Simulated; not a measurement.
Energy ranking of Zr2Ge2W structures

All numbers below come from DFT PBE, scalar-relativistic, plane waves, PAW. All cells share a 420 eV cutoff and Γ-centred k meshes spaced at most about 0.3 Å⁻¹ (about 0.25 or finer for metals, 2π included). No spin polarisation.

The zero of energy is the elements' standard structures at the same level; no fitted shifts are applied.

Temperature and zero-point effects are left out. Only the structures computed here compete, so a lower one can exist. These runs have no spin–orbit coupling, which can matter for W.

Invented guesses were relaxed alike, and ends that match in structure were merged. ΔE counts from the first row. Coordination counts Ge atoms around W and Zr (those within 1.25 times the shortest such distance or 1.15 times the sum of covalent radii, 1.27 where that leaves under three; a plus sign parts nearer from farther groups; the shortest distance is added where it exceeds 1.18 times the sum of covalent radii). The ends were matched against large subsets of the Crystallography Open Database and the Materials Project, so a missing match doesn't prove that a structure is unreported.

| # | reached from | type and space group | atoms | Å³/atom | coordination | ΔE (meV/atom) | gap on mesh (eV) | in databases |
| --- | --- | --- | --- | --- | --- | --- | --- | --- |
| 1 | random cell | R-3m (No. 166) | 5 | 22.2 | Zr 4, W 2 | 0 | 0.00 | no match |
| 2 | Ta2CS2 type (P-3m1) | P-3m1 (No. 164) | 5 | 19.8 | Zr 3+1, W 6 from 4.5 Å | 21 | 0.00 | no match |
| 3 | La2Cu2I type (P-6m2) | P-6m2 (No. 187) | 5 | 20.5 | Zr 6, W 2 | 368 | 0.00 | no match |
| 4 | random cell | P6/mmm (No. 191) | 5 | 23.4 | Zr 2, W 12 from 4.0 Å | 843 | 0.00 | no match |
| 5 | random cell | P6/mmm (No. 191) | 5 | 23.7 | Zr 6, W 12 from 4.9 Å | 1007 | 0.00 | no match |

The lowest: Space group R-3m (No. 166), trigonal, a = 4.426 Å, c = 19.601 Å. Around Zr lie 3 W at 2.78 Å, 4 Ge at 2.82–2.97 Å and 3 Zr at 3.38 Å; around Ge lie 1 W at 2.61 Å, 4 Zr at 2.82–2.97 Å and 3 Ge at 2.87 Å; W is surrounded by 2 Ge at 2.61 Å and 6 Zr at 2.78 Å. Its energy over the elements is +0.05 eV/atom. The separate elements lie lower, so it is unstable against them. An observed structure of this formula, if there is one, may be missing.

```
Zr Ge W
1.0
     2.21282    1.27757    6.53376
    -2.21282    1.27757    6.53376
     0.00000   -2.55514    6.53376
Zr Ge W
2 2 1
Direct
  0.27689 0.27689 0.27689
  0.72311 0.72311 0.72311
  0.13322 0.13322 0.13322
  0.86678 0.86678 0.86678
  0.00000 0.00000 0.00000
```

The second: Space group P-3m1 (No. 164), trigonal, a = 3.500 Å, c = 9.349 Å. Zr is surrounded by 3 Ge at 2.82 Å, 3 W at 2.84 Å, 1 Ge at 3.38 Å and 6 Zr at 3.50 Å; Ge is surrounded by 3 Ge at 2.46 Å, 3 Zr at 2.82 Å and 1 Zr at 3.38 Å; W has 6 Zr at 2.84 Å and 6 W at 3.50 Å. Counting Ge atoms around W and Zr, the first has Zr 4, W 2 and the second has Zr 3+1, W 6 from 4.5 Å. The second holds Ge–Ge nets (shortest 2.46 Å); in the first the shortest Ge–Ge distance is 2.87 Å, near bonding range too. Cells relaxed within their symmetry can be saddle points. Some types were kept out of the candidates beforehand, so the set may lack a known form.
